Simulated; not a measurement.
## A S vacancy in zincblende ZnS, 63 atoms, charge 0

All numbers come from an electronic-structure code (PAW, plane waves, no spin–orbit coupling) at the single k point (¼, ¼, ¼) without its symmetry partners. The atoms were relaxed with PBEsol in a fixed cell; other functionals are single points on those atoms unless said otherwise. The valence top and gap of the host come from its small cell on a dense mesh, with the band extrema sought between the mesh points, lined up by the mean potential, PBEsol gap 2.09 eV, HSE06 gap 3.46 eV.

Cell: a = 10.713 Å, b = 10.713 Å, c = 10.713 Å, α = 90.00°, β = 90.00°, γ = 90.00°.

Nearest atoms after relaxation, from the placed atom (for vacancies from the middle of the vacant sites): Zn at 1.95 Å, Zn at 1.97 Å, Zn at 1.97 Å, Zn at 2.00 Å.

Chemical potentials μ are those of reference phases of the elements at zero temperature by the same functional (the usual solids, diamond for C, grey Sn, and the molecules H2, N2, O2, F2, Cl2, Br2 and S8).

| functional | E(defect) − E(host) − Σ nμ + q·E_VBM (eV) | monopole (eV) | alignment (eV) | formation energy at E_F = VBM (eV) | moment (μB) | wall time, shared host |
| --- | --- | --- | --- | --- | --- | --- |
| PBEsol | 3.77 | 0.00 | 0.00 | 3.77 | 0 (no spin) | 65 s on 8 threads of EPYC 7B13 (relaxation) |

(1) Estimate the formation energy and moment that HSE06 gives on these atoms.

HSE06 one-electron levels near the gap (the ten most localised at most), from the host's valence top:

| level (eV) | spin | filling | atoms sharing it | element of the atom with most weight |
| --- | --- | --- | --- | --- |
| -0.01 | both | 2.00 | 14.1 | Zn |
| 3.34 | both | 0.00 | 11.5 | Zn |
| 3.70 | both | 0.00 | 9.7 | Zn |
| 3.71 | both | 0.00 | 9.8 | Zn |

All elements are taken at their own reference at once; growth conditions shift these energies, within the limits that competing phases set.

One k point and a cell of this size can leave errors of several tenths of an eV in such numbers.

Answers

(1) 3.65 eV at E_F = VBM, moment 0 (no spin).
